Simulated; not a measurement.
**LaCo2B2 (ThCr2Si2 type): how the settings move a single-point run**

How sensitive is a single-point run of LaCo2B2 (ThCr2Si2 type) to its settings? A reference run comes first, then two runs with altered input.

Program: an electronic-structure code. Level of theory: reference: DFT r2SCAN, scalar-relativistic, plane waves, PAW. These are calculated values, not measurements.

3 further runs of the same task are left out: 3 that didn't finish.

## (1) The starting structure

Symmetry: I4/mmm, No. 139, tetragonal system. The conventional cell has a = 3.581 Å, b = 3.581 Å, c = 10.289 Å, α = 90.00°, β = 90.00°, γ = 90.00°. La (site symmetry 4/mmm) has 10 B at 3.07 to 3.40 Å and 8 Co at 3.13 Å as nearest neighbours. Around Co (site symmetry -4m2) lie 4 B at 1.97 Å. B (site symmetry 4mm) is surrounded by 4 Co at 1.97 Å.

As a file:

```cif
data_structure
_symmetry_space_group_name_H-M 'I4/mmm'
_symmetry_Int_Tables_number 139
_cell_length_a 3.5810
_cell_length_b 3.5810
_cell_length_c 10.2889
_cell_angle_alpha 90.000
_cell_angle_beta 90.000
_cell_angle_gamma 90.000
_cell_volume 131.94
loop_
_atom_site_label
_atom_site_type_symbol
_atom_site_symmetry_multiplicity
_atom_site_Wyckoff_symbol
_atom_site_fract_x
_atom_site_fract_y
_atom_site_fract_z
_atom_site_occupancy
La1 La 2 a 0.00000 0.00000 0.00000 1
Co1 Co 4 d 0.00000 0.50000 0.25000 1
B1 B 4 e 0.00000 0.00000 0.33065 1
```

## (2) Baseline

Contents of input.yaml:

```yaml
crystal:
  lattice:
    - [-1.7905046041, 1.7905046041, 5.1444316619]
    - [1.7905046041, -1.7905046041, 5.1444316619]
    - [1.7905046041, 1.7905046041, -5.1444316619]
  atoms:
    - { symbol: La, position: [0.0, 0.0, 0.0] }
    - { symbol: Co, position: [0.75, 0.25, 0.5], spin: 0.05 }
    - { symbol: Co, position: [0.25, 0.75, 0.5], spin: 0.05 }
    - { symbol: B, position: [0.3306451425, 0.3306451425, 0.0] }
    - { symbol: B, position: [0.6693548575, 0.6693548575, 0.0] }
basis:
  ecutwfc: 500
  ecutrho_ratio: 4
kpoints:
  mp_grid: { grid: [12, 12, 12] }
  band_path:
    path:
      - [[0.0, 0.0, 0.0], [0.0, 0.0, 0.5], [0.25, 0.25, 0.25], [0.0, 0.5, 0.0], [0.0, 0.0, 0.0], [0.5, 0.5, -0.5], [0.2802842, 0.7197158, -0.2802842]]
      - [[-0.2802842, 0.2802842, 0.2802842], [0.0, 0.0, 0.0]]
      - [[0.0, 0.0, 0.5], [-0.0605684, 0.0605684, 0.5]]
      - [[0.5, 0.5, -0.0605684], [0.5, 0.5, -0.5]]
    npoints: 14
hamiltonian:
  xc: r2scan
scf:
  occupations: { method: gaussian, width: 0.05 }
  n_extra_bands: 20
output:
  forces: true
  stress: true
  eigenvalues: true
  populations: true
  hubbard: { sites: [{ species: La, l: f }] }
  dos: { projected: true, de: 0.02, nscf_kmesh: { grid: [18, 18, 18] } }
  bader: true
  write_density: true
  write_potential: true
  elf: true
  volumetric_format: npy
magnetization:
  spin_polarized: true
checkpoint:
  read: start.run
  write: ck
  compress: false
  write_wavefunctions: false
  write_every: 100000
```

The run is started by

```console
> dft run input.yaml --threads 4 --pin off --max-ram 8192MiB --backend cpu --events-out ev --progress --plain --runs-dir out
```

## (3) Changing settings: mp_grid.grid [4, 4, 4], mixing.algorithm msr1, mixing.beta 0.05, mixing.ndim 2

Contents of input.yaml:

```yaml
crystal:
  lattice:
    - [-1.7905046041, 1.7905046041, 5.1444316619]
    - [1.7905046041, -1.7905046041, 5.1444316619]
    - [1.7905046041, 1.7905046041, -5.1444316619]
  atoms:
    - { symbol: La, position: [0.0, 0.0, 0.0] }
    - { symbol: Co, position: [0.75, 0.25, 0.5], spin: 1.5 }
    - { symbol: Co, position: [0.25, 0.75, 0.5], spin: 1.5 }
    - { symbol: B, position: [0.3306451425, 0.3306451425, 0.0] }
    - { symbol: B, position: [0.6693548575, 0.6693548575, 0.0] }
basis:
  ecutwfc: 500
  ecutrho_ratio: 4
kpoints:
  mp_grid: { grid: [4, 4, 4] }
hamiltonian:
  xc: r2scan
scf:
  occupations: { method: gaussian, width: 0.05 }
  mixing: { algorithm: msr1, beta: 0.05, ndim: 2 }
output:
  forces: true
  stress: true
  write_density: true
  write_potential: true
  elf: true
  volumetric_format: npy
magnetization:
  spin_polarized: true
```

## (4) Variant: chi_scale 0.3

Contents of input.yaml:

```yaml
crystal:
  lattice:
    - [-1.7905046041, 1.7905046041, 5.1444316619]
    - [1.7905046041, -1.7905046041, 5.1444316619]
    - [1.7905046041, 1.7905046041, -5.1444316619]
  atoms:
    - { symbol: La, position: [0.0, 0.0, 0.0] }
    - { symbol: Co, position: [0.75, 0.25, 0.5], spin: 1.5 }
    - { symbol: Co, position: [0.25, 0.75, 0.5], spin: 1.5 }
    - { symbol: B, position: [0.3306451425, 0.3306451425, 0.0] }
    - { symbol: B, position: [0.6693548575, 0.6693548575, 0.0] }
basis:
  ecutwfc: 500
  ecutrho_ratio: 4
kpoints:
  mp_grid: { grid: [12, 12, 12] }
hamiltonian:
  xc: r2scan
scf:
  occupations: { method: gaussian, width: 0.05 }
  initial_density: { chi_scale: 0.3 }
output:
  forces: true
  stress: true
magnetization:
  spin_polarized: true
```

**Question.** What will these runs give? Wanted: for each run, ending; energy change; pressure; gap; force.

As calculated:

```tsv
run	ending	energy change	pressure (GPa)	gap (eV)	force (eV/Å)	cycles	time
reference	converged	0	-0.1	0.00	0.00	-	57 s
1: mp_grid.grid [4, 4, 4], mixing.algorithm msr1, mixing.beta 0.05, mixing.ndim 2	converged	-0.6 meV/atom	0.0	0.00	0.04	23	7 s
2: chi_scale 0.3	converged	0.0 meV/atom	-0.1	0.00	0.00	25	36 s
```

Times don't compare one to one where runs were asked for different outputs or read a saved state (see the inputs); cycles may leave out searches for a lower state.

Residual by cycle in the longest SCF loop of each run; runs are numbered as in the table. The quantity is the density residual dr2, in eV.

```tsv
cycle	reference	run 1	run 2
1	8.3e-10	34.3	470
3	-	0.576	2.97
5	-	0.896	1.58
8	-	0.438	0.969
10	-	0.147	0.0515
12	-	0.0365	0.0117
14	-	5.1e-5	1.2e-4
16	-	3.2e-5	1.1e-4
18	-	1.6e-5	4.6e-7
21	-	1.7e-8	9.7e-9
23	-	9.5e-11	1.8e-9
25	-	-	1.0e-9
```

What this shows: Of the converged runs whose energies compare with the reference's, «mp_grid.grid [4, 4, 4], mixing.algorithm msr1, mixing.beta 0.05, mixing.ndim 2» moves the energy most (-0.6 meV/atom) and «chi_scale 0.3» least (0.0 meV/atom).

Run times: 5 timed runs behind this (inputs of 5 atoms; 2 unconverged or failed) lasted 7 s to 2.1 min of wall time each (median 57 s), on 4 threads of Intel Xeon Platinum 8488C (Sapphire Rapids). The hosts were shared, and the program was a development build.
